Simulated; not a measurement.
# Ga5BSb6: computed properties

Theory: DFT PBE, scalar-relativistic, plane waves, PAW.

Plane waves to 420 eV, a k mesh through Γ of 10×10×2 on the computed 12-atom cell and Gaussian smearing (0.10 eV); no spin polarisation.

The structure is relaxed at this level of theory with its symmetry kept, and needn't be the ground state of this composition.

```
Ga B Sb
1.0
     4.26531    0.00000    0.00000
     0.00000    4.26531    0.00000
     0.00000    0.00000   18.34899
Ga B Sb
5 1 6
Direct
  0.00000 0.00000 0.84667
  0.00000 0.00000 0.15333
  0.50000 0.50000 0.32650
  0.00000 0.00000 0.50000
  0.50000 0.50000 0.67350
  0.50000 0.50000 0.00000
  0.50000 0.00000 0.06629
  0.00000 0.50000 0.23971
  0.50000 0.00000 0.41323
  0.00000 0.50000 0.58677
  0.50000 0.00000 0.76029
  0.00000 0.50000 0.93371
```

- Space group: P-4m2 (No. 115)
- Volume per atom: 27.82 Å³
- Formation energy from the elements' standard states (uncorrected): +0.003 eV/atom
- Kohn–Sham band gap: zero, with almost no states at the Fermi level
- Density of states at the Fermi level: 0.0 states/eV per cell
- Orbital (Löwdin) character within 0.5 eV of the Fermi level: Sb 5p 50 %, Ga 4p 17 %, B 2p 10 %, B 2s 10 %

Spin-orbit coupling is left out, which matters for the bands of heavy elements.

The cell was found from a structure generator's guess, not taken from experiment. Löwdin shares on free-atom orbitals overweight diffuse shells.

Wall time of the runs with 12 atoms in the input, where recorded: PBE single point, 7.2 min; PBE cell relaxation, 11 min. They ran on one thread of Intel Xeon Platinum 8488C (Sapphire Rapids). Launch command: `dft run input.yaml --threads 1 --pin off --max-ram 2560MiB --backend cpu --events-out ev --progress --plain --runs-dir out`. The times give a sense of scale, and aren't a controlled comparison. The hosts were shared, and the program was a development build.
